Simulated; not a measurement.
## CsCl-type ZrOs

Level of theory: DFT, PBE, scalar-relativistic, no spin polarisation; plane waves to 420 eV with PAW datasets, 10×10×10 k-mesh, Gaussian smearing of 0.05 eV; PAW files: the program's generated set soft_2.

```yaml
crystal:
  lattice:
    - [3.28107, 0.00000, 0.00000]
    - [0.00000, 3.28107, 0.00000]
    - [0.00000, 0.00000, 3.28107]
  atoms:
    - { symbol: Zr, position: [0.00000, 0.00000, 0.00000] }
    - { symbol: Os, position: [0.50000, 0.50000, 0.50000] }
```

The start was a prototype's sites filled with these elements; the Crystallography Open Database holds the compound in this structure.

Cell and atoms are those of this level's equilibrium.

```json
{"Space group": "Pm-3m (No. 221)", "Volume": "17.66 Å³/atom", "Band gap": "zero (metallic)", "Density of states at the Fermi level": "0.22 states/(eV·atom)", "Bader charges": "Zr 1.54; Os -1.54 e", "Formation energy from the elements (0 K, uncorrected)": "-0.55 eV/atom", "Bulk modulus (Birch–Murnaghan)": "211 GPa", "Pressure derivative B0′": "4.2"}
```

**The experiment.** The Crystallography Open Database holds a cell as deposited of cubic ZrOs (space group Pm-3m), temperature not stated (1959): a = 3.263 Å, 17.37 Å³/atom.

**Comparison.** The computed cell (3.281 Å, 17.66 Å³/atom) differs from the database's by +1.7 % in volume, about +0.6 % in length. PBE usually overestimates volumes by a few per cent. Spin–orbit coupling, left out, also moves the volume of such heavy elements' compounds.

No spin–orbit coupling, a notable omission for heavy elements.

Timing: 8 of the runs behind this (PBE single point; inputs of 2 atoms) needed 1.2 to 11 s of wall time each (median 1.8 s), on 2 threads of Arm Neoverse V1. Launch command: `dft run input.yaml --threads 2 --pin off --max-ram 2662MiB --backend cpu --events-out ev --progress --plain --runs-dir out`. The hosts were shared, and the program was a development build.
